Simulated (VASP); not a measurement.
Runs of VASP 6.6.1 on RbCl. The structure is cubic, space group Pm-3m (No. 221). Conventional cell: a = 3.932 Å, b = 3.932 Å, c = 3.932 Å, α = 90.00°, β = 90.00°, γ = 90.00°. Rb (site symmetry m-3m) has 8 Cl at 3.41 Å as nearest neighbours. Around Cl (site symmetry m-3m) lie 8 Rb at 3.41 Å. The cell was built by a generator and needn't be a form met in nature.

```csv
task,level,cell,k mesh,cutoff (eV),smearing,exchange at q = 0,grid for exact exchange (PRECFOCK),gap on the mesh (eV),pressure (GPa)
single point,PBE0,"Pm-3m, 30.41 Å³/atom",4 × 4 × 4,520,gaussian 0.01 eV,truncated,Normal,7.06,0.5
relaxation of cell and atoms,PBE,relaxed,6 × 6 × 6,600,fermi-dirac 0.02 eV,-,-,(a),0.0
single point,r2SCAN,"Pm-3m, 30.41 Å³/atom",6 × 6 × 6,520,gaussian 0.01 eV,-,-,5.76,0.0
single point,PBE,"Pm-3m, 32.04 Å³/atom",6 × 6 × 6,520,fermi-dirac 0.02 eV,-,-,(b),0.0
single point,PBE,"Pm-3m, 30.41 Å³/atom",6 × 6 × 6,520,fermi-dirac 0.02 eV,-,-,4.98,1.0
```

Alike in all rows: potentials or basis VASP PAW PBE potentials, release 64 (Rb_sv, Cl); no spin polarisation.

Q: Estimate the missing entries.

A: (a) 4.74; (b) 4.75.

Caveats: the PAW data sets were made with another functional, which shifts forces and pressure a little (some runs).

A k mesh can miss the band edges, and the runs leave out spin-orbit coupling on Rb.

Wall-clock times with 2 atoms in the input: PBE single point (2 runs), 11 to 30 s each; PBE cell relaxation, 37 s; r2SCAN single point, 83 s; PBE0 single point, 4.2 min. They ran on one MPI rank of Intel Xeon Platinum 8488C (Sapphire Rapids). Launch command: `mpirun -np 1 vasp_std > vasp.out`. This isn't a like-for-like benchmark. The hosts were shared with other jobs.
